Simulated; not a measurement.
Theory: DFT PBE, scalar-relativistic, plane waves, PAW, and for the lanthanide a 4f-in-core norm-conserving potential. All cells share a 690 eV cutoff and Γ-centred k meshes spaced at most about 0.3 Å⁻¹ (about 0.25 or finer for metals, 2π included). No spin polarisation.

Temperature and zero-point effects are left out.

Task: Which of these relaxed structures of Ho2O is the lowest in energy?
A. Space group P4/mmm (No. 123), tetragonal, a = 3.508 Å, c = 4.633 Å. Ho on its first site is surrounded by 4 O at 2.48 Å and 12 Ho at 3.39–3.51 Å; Ho on its second site has 2 O at 2.32 Å and 12 Ho at 3.39–3.51 Å; around O lie 2 Ho at 2.32 Å and 4 Ho at 2.48 Å.
B. Space group P6_3/mmc (No. 194), hexagonal, a = 3.745 Å, c = 11.123 Å. Around Ho on a site of symmetry -6m2 lie 3 O at 2.16 Å, 6 Ho at 3.52 Å and 6 Ho at 3.74 Å; Ho on a site of symmetry -3m is surrounded by 2 O at 2.78 Å, 6 Ho at 3.52 Å and 6 Ho at 3.74 Å; O is surrounded by 3 Ho at 2.16 Å and 2 Ho at 2.78 Å.
C. Space group P4_2/nmc (No. 137), tetragonal, a = 3.710 Å, c = 10.446 Å. Around Ho lie 2 O at 2.21 Å and 12 Ho at 3.55–3.86 Å; O is surrounded by 4 Ho at 2.21 Å.

Result: C. The next of these, B, lies 76 meV/atom higher. Counting O atoms around Ho (those within 1.25 times the shortest such distance or 1.15 times the sum of covalent radii, 1.27 where that leaves under three; a slash parts the counts of unlike sites): C has Ho 2; B has Ho 2/3; A has Ho 2/4. All come from invented guesses.

The k mesh leaves some 4 meV/atom of noise in the energy of each metallic cell. Cells relaxed within their symmetry can be saddle points. Some types were kept out of the candidates beforehand, so the set may lack a known form.

The lanthanide is trivalent by construction, without f bands, f moments or other valences.
